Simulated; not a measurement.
Method: DFT PBE, scalar-relativistic, plane waves, PAW. All cells share a 420 eV cutoff and Γ-centred k meshes spaced about 0.3 Å⁻¹ or finer (0.25 for metals, 2π included). No spin polarisation.

All energies are static (0 K, no zero-point motion).

Compare these two cells of Pt₂Cl, each relaxed at this level.

A.

```
CELL_PARAMETERS angstrom
2.80000 0.00000 0.00000
-1.40000 2.42487 0.00000
0.00000 0.00000 7.46038
ATOMIC_POSITIONS crystal
Pt 0.00000 0.00000 0.32934
Pt 0.00000 0.00000 0.67066
Cl 0.00000 0.00000 0.00000
```

B.

```
CELL_PARAMETERS angstrom
2.80230 0.00000 0.00000
-1.40115 2.42686 0.00000
0.00000 0.00000 8.02481
ATOMIC_POSITIONS crystal
Pt 0.33333 0.66667 0.59503
Pt 0.00000 0.00000 0.30521
Cl 0.00000 0.00000 0.01928
```

Question: Which would you expect to be lower, and how large is the difference?

Answer: A is lower, by 99 meV/atom. A has space group P6/mmm (No. 191), 16.9 Å³/atom and no gap on its mesh; B has space group P3m1 (No. 156), 18.2 Å³/atom and no gap. Counting Cl atoms around Pt (those within 1.25 times the shortest such distance or 1.15 times the sum of covalent radii; a plus sign parts nearer from farther groups; the shortest distance is added where it is long for a bond; a slash parts the counts of unlike sites), A has Pt 1 and B has Pt 1/3+3 from 3.8 Å. Even the lower one lies +0.21 eV/atom against the reference forms of the elements (uncorrected), so neither is stable at this level. In A, Pt is surrounded by 1 Cl at 2.46 Å, 1 Pt at 2.55 Å and 6 Pt at 2.80 Å; around Cl lie 2 Pt at 2.46 Å and 6 Cl at 2.80 Å. In B, around Pt on its first site lie 9 Pt at 2.80–2.83 Å; Pt on its second site has 1 Cl at 2.29 Å and 9 Pt at 2.80–2.83 Å; Cl has 1 Pt at 2.29 Å and 6 Cl at 2.80 Å. Both come from trial cells of a structure search.

No dispersion correction is applied, so the spacing and binding between layers, chains or molecules are poorly described (P3m1), and this can change margins and order among such cells. These runs have no spin–orbit coupling, which can matter for Pt. In P6/mmm, P3m1 an odd number of electrons in the primitive cell allows no gap without spin; a larger cell or a magnetic state could open one. Trial moments fell under 0.15 μB along the way in P6/mmm and P3m1; another start might hold them. With atoms moved at random, B (by 71 meV/atom) fell into a lower structure and A came back.

Wall-clock times, where recorded: PBE single point (4 runs, 3 atoms), 4.7 to 8.7 s each on one thread; PBE cell relaxation (2 runs, 3 atoms), 24 to 83 s each on one thread; PBE phonon run, 2.8 min on 3 threads. They ran on Intel Xeon at 2.7 GHz. Launch command of the longest: `dft run input.yaml --threads 3 --pin off --max-ram 7680MiB --backend cpu --events-out ev --progress --plain --runs-dir out`. The times give a sense of scale, and aren't a controlled comparison. The hosts were shared, and the program was a development build.
